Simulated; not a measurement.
This log comes from an electronic-structure code, run on Ti₃SiO₈ on the sites of tetragonal HfO2 (relaxed group Pmm2) (no longer in that coordination). The starting cell comes from a relaxation with PBE.

Starting structure:
```xyz
12
Lattice="3.6747 0.0000 0.0000 0.0000 5.8926 0.0000 0.0000 0.0000 6.7266" Properties=species:S:1:pos:R:3 pbc="T T T"
Ti    0.0000    4.4351    0.5892
Si    1.8373    0.0000    2.6789
O     1.8373    4.5491    3.7352
O     1.8373    4.5660    1.2496
O     0.0000    0.0000    2.2405
O     0.0000    0.0000    6.2434
Ti    0.0000    1.4575    0.5892
Ti    1.8373    2.9463    2.8834
O     1.8373    1.3436    3.7352
O     1.8373    1.3266    1.2496
O     0.0000    2.9463    2.1770
O     0.0000    2.9463    6.2617
```

Abridged output:
```
Pseudopotential: Ti, paw, valence charge 12, recommended cutoff 500 eV
Pseudopotential: Si, paw, valence charge 4, recommended cutoff 500 eV
Pseudopotential: O, paw, valence charge 6, recommended cutoff 500 eV
Crystal: 12 atoms, lattice volume = 145.654 Å³
Basis set: ecut = 500 eV, 3705 PW (Γ)
Bands: 56, of which v1, the nominal top of the filled ones, is band 44 counted from 1 (43 counted from 0)
Symmetry: 4 space group operations
Space group: Pmm2 (ITA 25)
k-points: 36 of 96 (time reversal used)
preconditioner: auto → Resta (q_TF=auto, 2.509 Å⁻¹)  ε∞=5.5  [insulator: Δε(μ)=3.849 eV  σ=0.020 eV  ℏωp=24.6 eV]
relax step 1: F+E_penalty+E_count = -12716.86010008 eV  max|allowed force component| = 3.912e-1 eV/Å  Δτ_max = 0.0000 Å  P = -4.767 GPa  Ω = 145.654 Å³
relax step 2: F+E_penalty+E_count = -12716.94939027 eV  max|allowed force component| = 1.724e-1 eV/Å  Δτ_max = 0.0790 Å  P = -1.682 GPa  Ω = 138.380 Å³
relax step 3: F+E_penalty+E_count = -12716.99196229 eV  max|allowed force component| = 2.195e-1 eV/Å  Δτ_max = 0.1075 Å  P = +1.569 GPa  Ω = 130.431 Å³
relax step 4: F+E_penalty+E_count = -12716.99779651 eV  max|allowed force component| = 1.082e-1 eV/Å  Δτ_max = 0.0163 Å  P = +0.885 GPa  Ω = 130.127 Å³
relax step 5: F+E_penalty+E_count = -12717.00201291 eV  max|allowed force component| = 4.086e-2 eV/Å  Δτ_max = 0.0290 Å  P = +0.105 GPa  Ω = 129.233 Å³
relax step 6: F+E_penalty+E_count = -12717.00191219 eV  max|allowed force component| = 4.989e-2 eV/Å  Δτ_max = 0.0054 Å  P = +0.020 GPa  Ω = 129.309 Å³  (rejected)
relax step 7: F+E_penalty+E_count = -12717.00207310 eV  max|allowed force component| = 7.271e-3 eV/Å  Δτ_max = 0.0018 Å  P = -0.006 GPa  Ω = 129.284 Å³
relax step 8: F+E_penalty+E_count = -12717.00206898 eV  max|allowed force component| = 1.698e-3 eV/Å  Δτ_max = 0.0006 Å  P = -0.005 GPa  Ω = 129.297 Å³
relax step 9: F+E_penalty+E_count = -12716.98992055 eV  max|allowed force component| = 3.633e-3 eV/Å  Δτ_max = 0.0000 Å  P = +0.032 GPa  Ω = 129.297 Å³  (SCF on a basis re-selected at this cell)
Free energy (F): -12716.989921 eV
Fermi energy:    8.459755 eV
--- Per-component energies (eV) ---
  E_band       = -764.381901
  E_kinetic    = 2286.188237
  E_local      = -6535.567860
  E_nonlocal   = 406.552955
  E_hartree    = 2564.042473
  E_xc         = -924.840878
  E_vxc        = -1306.026843
  E_paw        = -4964.062457
  E_vpaw       = -829.036885
  E_vtau       = 85.414731
  E_ewald      = -5548.218643
  E_core_change = -1.092332
--- Forces (eV/Å), atoms counted from 1 ---
  atom   1  Ti      0.00000      0.00048      0.00363
  atom   2  Si      0.00000      0.00000    -0.00021
  atom   3  O       0.00000    -0.00093      0.00191
  atom   4  O       0.00000    -0.00052    -0.00153
  atom   5  O       0.00000      0.00000    -0.00013
  atom   6  O       0.00000      0.00000    -0.00354
  atom   7  Ti      0.00000    -0.00048      0.00363
  atom   8  Ti      0.00000      0.00000    -0.00100
  atom   9  O       0.00000      0.00093      0.00191
  atom  10  O       0.00000      0.00052    -0.00153
  atom  11  O       0.00000      0.00000    -0.00076
  atom  12  O       0.00000      0.00000    -0.00243
--- Stress (GPa, compression-positive) ---
        0.025549       0.000000       0.000000
        0.000000       0.046665       0.000000
        0.000000       0.000000       0.022882
  P = ⅓ Tr σ = 0.0317 GPa (0.317 kbar)
--- Relaxed structure (8 steps of the walk, 7 accepted, 1 SCFs on fresh bases) ---
  F+E_penalty+E_count = -12716.98992055 eV   max|allowed force component| = 3.633e-3 eV/Å
  cell:  # Å, volume = 129.2974 Å³
    - [3.638610, 0.000000, 0.000000]
    - [0.000000, 5.877729, 0.000000]
    - [0.000000, 0.000000, 6.045673]
  atoms:
    - { symbol: Ti, position: [0.000000, 0.752689, 0.070294] }
    - { symbol: Si, position: [0.500000, 0.000000, 0.412266] }
    - { symbol: O, position: [0.500000, 0.773611, 0.585809] }
    - { symbol: O, position: [0.500000, 0.774830, 0.180401] }
    - { symbol: O, position: [0.000000, 0.000000, 0.341443] }
    - { symbol: O, position: [0.000000, 0.000000, 0.897121] }
    - { symbol: Ti, position: [0.000000, 0.247311, 0.070294] }
    - { symbol: Ti, position: [0.500000, 0.500000, 0.449296] }
    - { symbol: O, position: [0.500000, 0.226389, 0.585809] }
    - { symbol: O, position: [0.500000, 0.225170, 0.180401] }
    - { symbol: O, position: [0.000000, 0.500000, 0.330368] }
    - { symbol: O, position: [0.000000, 0.500000, 0.896498] }
```

Q: Reconstruct the input.

A:
```yaml
crystal:
  # lattice and atoms as above
kpoints:
  mp_grid: { grid: [6, 4, 4] }
hamiltonian:
  xc: r2scan
scf:
  occupations: { method: fermi_dirac, width: 0.02 }
relax:
  f_tol: 0.005
  cell: {}
```
The term E_vtau belongs to a meta-GGA, which reads the kinetic-energy density. The relax steps with a changing cell volume need the relax block with cell. The lines shown narrow the functional down without fixing it; this is the one that was run. This is the file that was run, less any keys that only write grids; thresholds and some counts can't be read off the log exactly.

Q: What wall time did it need on 1 × NVIDIA H100 80GB HBM3 with 2 threads of AMD EPYC 7R13 Processor (Zen 3), on a shared host, load about 1.5 per core, and what peak of host memory did it reach?

A: About 37 s, with a peak of 1.4 GiB.

The cell comes from a prototype generator: it can be a known phase or a hypothetical one. Spin polarisation is off.
